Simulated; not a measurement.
Computed with an electronic-structure code, DFT PBE, scalar-relativistic, plane waves, PAW. Settings: cutoff 420 eV, Γ-centred meshes spaced at most about 0.3 Å⁻¹, and about 0.25 Å⁻¹ or finer for metals (2π included), Gaussian smearing. No spin polarisation.

These are static total energies at zero pressure.

Compare these two cells of ZnCd3Te4, each relaxed at this level.

A.

```
Zn Cd Te
1.0
     4.34194   -6.06734    0.00000
     4.34194    6.06734    0.00000
     0.00000    0.00000    4.29027
Zn Cd Te
1 3 4
Direct
  0.50000 0.50000 0.00000
  0.00000 0.00000 0.00000
  0.00000 0.50000 0.50000
  0.50000 0.00000 0.50000
  0.71827 0.28173 0.00000
  0.76519 0.76519 0.50000
  0.23481 0.23481 0.50000
  0.28173 0.71827 0.00000
```

B.

```
Zn Cd Te
1.0
     4.28277    0.00000    0.00000
     0.00000    4.28277    0.00000
     0.00000    0.00000   12.06650
Zn Cd Te
1 3 4
Direct
  0.50000 0.50000 0.50000
  0.00000 0.00000 0.74775
  0.00000 0.00000 0.25225
  0.50000 0.50000 0.00000
  0.00000 0.00000 0.50000
  0.50000 0.50000 0.26218
  0.00000 0.00000 0.00000
  0.50000 0.50000 0.73782
```

Task: Which would you expect to be lower, and how large is the difference?

Result: A is lower, by 17 meV/atom. A has Zn and Cd ordered on rock salt sites, space group Cmmm (No. 65), 28.3 Å³/atom and no gap on its mesh; B has Zn and Cd ordered on rock salt sites, space group P4/mmm (No. 123), 27.7 Å³/atom and no gap. Counting Te atoms around Cd and Zn (those within 1.25 times the shortest such distance or 1.15 times the sum of covalent radii; a plus sign parts nearer from farther groups; a slash parts the counts of unlike sites), A has Zn 2+4, Cd 4+2/6 and B has Zn 6, Cd 6. In A, Zn has 2 Te at 2.65 Å and 4 Te at 3.15 Å; Cd on a site of symmetry mmm is surrounded by 4 Te at 2.96 Å and 2 Te at 3.42 Å; Te on a site of symmetry m2m has 1 Zn at 2.65 Å, 4 Cd at 3.08 Å and 1 Cd at 3.42 Å; 2 more sites not described. In B, around Zn lie 6 Te at 2.87–3.03 Å; Cd on a site of symmetry 4mm is surrounded by 6 Te at 2.99–3.04 Å; around Te on a site of symmetry 4/mmm lie 2 Cd at 2.99 Å and 4 Zn at 3.03 Å; 3 more sites not described. Both come from invented guesses. The lowest form computed isn't among them: it has Zn and Cd ordered on zinc blende sites, space group P-43m (No. 215), 34.4 Å³/atom and lies 200 meV/atom below the best shown.

For metals, differences of a few meV/atom aren't resolved. These runs have no spin–orbit coupling, which can matter for Te. Cells relaxed within their symmetry can be saddle points. Some candidate types were left out of the draw beforehand, so a known form may be missing.

The preference for A probably reflects the size mismatch between Zn and Cd. Zn is small for an octahedral telluride site, and in A the Te atoms can move towards it, giving two short bonds of 2.65 Å and four much weaker contacts. In B, the Te atoms within the Zn layer are fixed by symmetry between four Zn at 3.03 Å, and the layer can't contract without also compressing the Cd layers that share its in-plane lattice. Since the cation order differs too, the 17 meV/atom isn't a pure relaxation energy.

The larger gap, 200 meV/atom down to the zinc blende ordering, fits the known preference of ZnTe and CdTe for tetrahedral sites, where directional sp³ bonding separates filled bonding from empty antibonding states. Octahedral packing gives up much of that advantage for density, so A and B are better seen as models of compressed material than as candidates for the ground state. B's smaller volume suggests that pressure would narrow A's lead.
